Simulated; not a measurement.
Theory: DFT PBE, scalar-relativistic, plane waves, PAW. Settings: cutoff 420 eV, Γ-centred meshes spaced at most about 0.3 Å⁻¹, and about 0.25 Å⁻¹ or finer for metals (2π included), Gaussian smearing. No spin polarisation.

These are static total energies at zero pressure.

Two forms of Ir₂Rh₃ were relaxed alike.

A.

```
Ir Rh
1.0
     2.73520    0.00000    0.00000
    -1.36760    2.36875    0.00000
     0.00000    0.00000   22.05160
Ir Rh
4 6
Direct
  0.00000 0.00000 0.89914
  0.00000 0.00000 0.10086
  0.00000 0.00000 0.50000
  0.33333 0.66667 0.00000
  0.00000 0.00000 0.30063
  0.00000 0.00000 0.69937
  0.33333 0.66667 0.79912
  0.33333 0.66667 0.20088
  0.33333 0.66667 0.40047
  0.33333 0.66667 0.59953
```

B.

```
Ir Rh
1.0
     2.73473    0.00000    0.00000
    -1.36736    2.36834    0.00000
     0.00000    0.00000   22.03529
Ir Rh
4 6
Cartesian
  0.0000 0.0000 0.0000
  0.0000 1.5789 6.6005
  0.0000 1.5789 11.0176
  0.0000 1.5789 15.4348
  0.0000 0.0000 17.6246
  0.0000 0.0000 4.4107
  0.0000 0.0000 8.8112
  0.0000 0.0000 13.2241
  0.0000 1.5789 19.8427
  0.0000 1.5789 2.1926
```

Question: Which arrangement of the elements on these sites is preferred, and by what margin?

Answer: B is lower, by 12 meV/atom. The two share one framework of sites and differ in which element sits where. A has Ir and Rh ordered on hcp sites, space group P-6m2 (No. 187), 14.3 Å³/atom and no gap on its mesh; B has Ir and Rh ordered on hcp sites, space group P-6m2 (No. 187), 14.3 Å³/atom and no gap. Counting all near atoms (those within 1.25 times the shortest distance at each site), A and B both have Ir 12, Rh 12. Even the lower one lies +0.03 eV/atom against the reference forms of the elements (uncorrected), so neither is stable at this level. In A, Ir on a site of symmetry 3m has 3 Rh at 2.71 Å and 9 Ir at 2.73–2.74 Å; around Ir on a site of symmetry -6m2 lie 6 Rh at 2.70 Å and 6 Ir at 2.74 Å; Rh on its first site has 12 Rh at 2.71–2.74 Å; 3 more sites not described. In B, around Ir on a site of symmetry -6m2 lie 6 Rh at 2.70 Å and 6 Ir at 2.73 Å; Ir on a site of symmetry 3m is surrounded by 6 Rh at 2.70–2.72 Å and 6 Ir at 2.73 Å; Rh on its first site has 3 Ir at 2.70 Å and 9 Rh at 2.72–2.73 Å; 3 more sites not described. Both come from invented guesses. Shaken at random and relaxed again, B came back.

For metals, differences of a few meV/atom aren't resolved. These runs have no spin–orbit coupling, which can matter for Ir. Cells without such a test can be saddle points.
